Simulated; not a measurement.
SbRh3: relaxation

Run with:

```bash
dft run input.yaml --threads 2 --pin off --max-ram 3584MiB --backend cpu --events-out ev --progress --plain --runs-dir out
```

The input file (plane waves):

```yaml
crystal:
  lattice:
    - [2.85812039, 4.95040937, 0.0]
    - [-2.85812039, 4.95040937, 0.0]
    - [0.0, -3.30027292, 5.32395145]
  atoms:
    - { symbol: Sb, position: [0.182, 0.182, 0.546] }
    - { symbol: Sb, position: [0.818, 0.818, 0.454] }
    - { symbol: Rh, position: [0.422, 0.0785, 0.2415] }
    - { symbol: Rh, position: [0.741, 0.422, 0.2415] }
    - { symbol: Rh, position: [0.0785, 0.741, 0.2415] }
    - { symbol: Rh, position: [0.578, 0.9215, 0.7585] }
    - { symbol: Rh, position: [0.259, 0.578, 0.7585] }
    - { symbol: Rh, position: [0.9215, 0.259, 0.7585] }
  symmetry: { tolerance: 0.0003 }
kpoints:
  mp_grid: { grid: [4, 4, 4], shift: [0, 0, 0] }
magnetization:
  spin_polarized: false
scf:
  occupations: { method: cold, width: 0.0161 }
  lower_state_search: "off"
hamiltonian:
  pseudopotentials: { kind: paw }
  xc: lda
basis:
  ecutwfc: 420
  fft_grid_basis: typed
relax:
  max_steps: 40
  f_tol: 0.03
output:
  forces: true
  stress: true
  eigenvalues: true
  bader: true
  populations: true
  elf: true
  write_potential: true
  volumetric_format: npy
  dos:
    e_range: [-12, 8]
    de: 0.05
    projected: { site_lists: { Rh: [Rh], Sb: [Sb] } }
checkpoint:
  read: saved_state
```

Origin of the cell: a known structure type with other elements, at an estimated volume, so it need not be a known compound.

The saved state is a converged single point of the same cell.

Steps:

| step | ΔF (meV/atom) | max force component (eV/Å) | SCF iterations | step was |
| --- | --- | --- | --- | --- |
| 1 | 0.0 | 8.085 | 6 | accepted |
| 2 | -660.1 | 1.506 | 6 | accepted |
| 3 | -859.1 | 0.838 | 6 | accepted |
| 4 | -925.4 | 0.772 | 6 | accepted |
| 5 | -984.3 | 0.379 | 7 | accepted |
| 6 | -1014.5 | 0.138 | 7 | accepted |
| 7 | -1015.6 | 0.085 | 5 | accepted |
| 8 | -1016.6 | 0.017 | 6 | accepted |
| 9 | -1016.6 | 0.017 | 2 | accepted |

Step 1, with forces in eV/Å:

```xyz
8
Lattice="2.858 4.950 0.000 -2.858 4.950 0.000 0.000 -3.300 5.324" Properties=species:S:1:pos:R:3:forces:R:3 pbc="T T T" step=1
Sb    0.000    0.000    2.907    0.000    0.000   -8.085
Sb    0.000    6.601    2.417    0.000    0.000    8.085
Rh    0.982    1.681    1.286   -5.230    0.655   -3.948
Rh    0.912    4.960    1.286    2.048   -4.856   -3.948
Rh   -1.894    3.260    1.286    3.182    4.202   -3.948
Rh   -0.982    4.920    4.038    5.230   -0.655    3.948
Rh   -0.912    1.640    4.038   -2.048    4.856    3.948
Rh    1.894    3.341    4.038   -3.182   -4.202    3.948
```

Step 2, with forces in eV/Å:

```xyz
8
Lattice="2.858 4.950 0.000 -2.858 4.950 0.000 0.000 -3.300 5.324" Properties=species:S:1:pos:R:3:forces:R:3 pbc="T T T" step=2
Sb    0.000    0.000    2.811    0.000    0.000   -1.042
Sb    0.000    6.601    2.513    0.000    0.000    1.042
Rh    0.845    1.724    1.154   -1.365    0.647   -1.406
Rh    0.943    4.820    1.154    0.122   -1.506   -1.406
Rh   -1.788    3.357    1.154    1.243    0.859   -1.406
Rh   -0.845    4.877    4.170    1.365   -0.647    1.406
Rh   -0.943    1.781    4.170   -0.122    1.506    1.406
Rh    1.788    3.243    4.170   -1.243   -0.859    1.406
```

Step 3, with forces in eV/Å:

```xyz
8
Lattice="2.858 4.950 0.000 -2.858 4.950 0.000 0.000 -3.300 5.324" Properties=species:S:1:pos:R:3:forces:R:3 pbc="T T T" step=3
Sb    0.000    0.000    2.853    0.000    0.000    0.027
Sb    0.000    6.601    2.471    0.000    0.000   -0.027
Rh    0.699    1.828    1.088   -0.758    0.364   -0.521
Rh    0.926    4.642    1.088    0.064   -0.838   -0.521
Rh   -1.625    3.431    1.088    0.694    0.474   -0.521
Rh   -0.699    4.773    4.235    0.758   -0.364    0.521
Rh   -0.926    1.959    4.235   -0.064    0.838    0.521
Rh    1.625    3.169    4.235   -0.694   -0.474    0.521
```

Step 4, with forces in eV/Å:

```xyz
8
Lattice="2.858 4.950 0.000 -2.858 4.950 0.000 0.000 -3.300 5.324" Properties=species:S:1:pos:R:3:forces:R:3 pbc="T T T" step=4
Sb    0.000    0.000    2.971    0.000    0.000    0.213
Sb    0.000    6.601    2.353    0.000    0.000   -0.213
Rh    0.519    1.894    1.060   -0.016   -0.772   -0.371
Rh    0.959    4.453    1.060    0.677    0.372   -0.371
Rh   -1.477    3.554    1.060   -0.661    0.400   -0.371
Rh   -0.519    4.707    4.264    0.016    0.772    0.371
Rh   -0.959    2.148    4.264   -0.677   -0.372    0.371
Rh    1.477    3.046    4.264    0.661   -0.400    0.371
```

Step 5, with forces in eV/Å:

```xyz
8
Lattice="2.858 4.950 0.000 -2.858 4.950 0.000 0.000 -3.300 5.324" Properties=species:S:1:pos:R:3:forces:R:3 pbc="T T T" step=5
Sb    0.000    0.000    3.165    0.000    0.000    0.194
Sb    0.000    6.601    2.159    0.000    0.000   -0.194
Rh    0.382    1.797    1.004    0.019   -0.379    0.281
Rh    1.111    4.382    1.004    0.319    0.206    0.281
Rh   -1.493    3.721    1.004   -0.338    0.173    0.281
Rh   -0.382    4.803    4.320   -0.019    0.379   -0.281
Rh   -1.111    2.218    4.320   -0.319   -0.206   -0.281
Rh    1.493    2.879    4.320    0.338   -0.173   -0.281
```

Step 6, with forces in eV/Å:

```xyz
8
Lattice="2.858 4.950 0.000 -2.858 4.950 0.000 0.000 -3.300 5.324" Properties=species:S:1:pos:R:3:forces:R:3 pbc="T T T" step=6
Sb    0.000    0.000    3.358    0.000    0.000    0.073
Sb    0.000    6.601    1.966    0.000    0.000   -0.073
Rh    0.270    1.682    1.083    0.020    0.138    0.132
Rh    1.266    4.343    1.083   -0.129   -0.052    0.132
Rh   -1.536    3.875    1.083    0.110   -0.086    0.132
Rh   -0.270    4.918    4.241   -0.020   -0.138   -0.132
Rh   -1.266    2.257    4.241    0.129    0.052   -0.132
Rh    1.536    2.725    4.241   -0.110    0.086   -0.132
```

Step 7, with forces in eV/Å:

```xyz
8
Lattice="2.858 4.950 0.000 -2.858 4.950 0.000 0.000 -3.300 5.324" Properties=species:S:1:pos:R:3:forces:R:3 pbc="T T T" step=7
Sb    0.000    0.000    3.395    0.000    0.000   -0.067
Sb    0.000    6.601    1.929    0.000    0.000    0.067
Rh    0.293    1.692    1.095   -0.065    0.058    0.043
Rh    1.247    4.358    1.095   -0.017   -0.085    0.043
Rh   -1.539    3.851    1.095    0.083    0.028    0.043
Rh   -0.293    4.909    4.229    0.065   -0.058   -0.043
Rh   -1.247    2.243    4.229    0.017    0.085   -0.043
Rh    1.539    2.749    4.229   -0.083   -0.028   -0.043
```

Step 8, with forces in eV/Å:

```xyz
8
Lattice="2.858 4.950 0.000 -2.858 4.950 0.000 0.000 -3.300 5.324" Properties=species:S:1:pos:R:3:forces:R:3 pbc="T T T" step=8
Sb    0.000    0.000    3.386    0.000    0.000    0.017
Sb    0.000    6.601    1.938    0.000    0.000   -0.017
Rh    0.263    1.699    1.104    0.017    0.002    0.010
Rh    1.255    4.329    1.104   -0.010    0.014    0.010
Rh   -1.518    3.873    1.104   -0.007   -0.015    0.010
Rh   -0.263    4.902    4.220   -0.017   -0.002   -0.010
Rh   -1.255    2.272    4.220    0.010   -0.014   -0.010
Rh    1.518    2.727    4.220    0.007    0.015   -0.010
```

Step 9, with forces in eV/Å:

```xyz
8
Lattice="2.858 4.950 0.000 -2.858 4.950 0.000 0.000 -3.300 5.324" Properties=species:S:1:pos:R:3:forces:R:3 pbc="T T T" step=9
Sb    0.000    0.000    3.386    0.000    0.000    0.017
Sb    0.000    6.601    1.938    0.000    0.000   -0.017
Rh    0.263    1.699    1.104    0.017    0.002    0.010
Rh    1.255    4.329    1.104   -0.010    0.014    0.010
Rh   -1.518    3.873    1.104   -0.007   -0.015    0.010
Rh   -0.263    4.902    4.220   -0.017   -0.002   -0.010
Rh   -1.255    2.272    4.220    0.010   -0.014   -0.010
Rh    1.518    2.727    4.220    0.007    0.015   -0.010
```

* Free energy lowered by: 1016.6 meV/atom
* Final pressure: -27.43 GPa
* Relaxation steps listed: 9
* Gap on the mesh: none (metal)

Caveats: no moments, though an odd count or open d shells may carry them; no spin-orbit coupling, though heavy elements are present; the SCF threshold is looser than advised for a stress; the given cell is far from equilibrium, with atoms too close or a volume far off; the k mesh is coarse if the cell is a metal; the relaxation held the start's symmetry, so the end may be a saddle point.

It ran for 72 s on 2 threads of Arm Neoverse V2 (shared host), peak memory 0.52 GiB, from a saved density.
